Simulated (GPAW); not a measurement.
Crystal: CuO.

```xyz
4
Lattice="3.4221 0.0000 0.0000 0.0000 3.4221 0.0000 0.0000 0.0000 4.2605" Properties=species:S:1:pos:R:3 pbc="T T T"
Cu    0.0000    1.7110    0.0000
Cu    1.7110    0.0000    2.1302
O     0.0000    0.0000    1.0651
O     0.0000    0.0000    3.1953
```

Measurements of this composition are mostly on another form, of space group No. 15.

Program: GPAW 26.7.0. Alike in all runs: task band structure; no spin polarisation; cell as given; k mesh 6 × 6 × 5; cutoff (eV) 800; smearing fermi-dirac 0.05 eV.

Order these runs on this cell by their pressure, lowest first.
A. level LDA; potentials or basis the program's PAW data sets (release 1.2.1) made for this functional, pw
B. level AM05; potentials or basis PAW data sets generated in the run's folder for this functional, pw
C. level BLYP; potentials or basis PAW data sets generated in the run's folder for this functional, pw; eigensolver davidson
D. level PBE; potentials or basis GPAW PAW data sets (gpaw-data 1.2.1), pw

A (-13.2 GPa), B (-6.9 GPa), D (-1.7 GPa), C (2.1 GPa).

Caveats: with this Cu data set, volumes or pressures lay over 1.5 % or 2 GPa off other programs in two to four cells of ten; the run has no spin polarisation.

Wall time of the runs with 4 atoms in the input: PBE band structure, 3.5 min; AM05 band structure, 3.7 min; BLYP band structure, 3.7 min; LDA band structure, 4.1 min. They ran on one thread of Intel Xeon Platinum 8259CL (Skylake/Cascade Lake). Each time covers all that its run computed. The hosts were shared, so the times are rough.
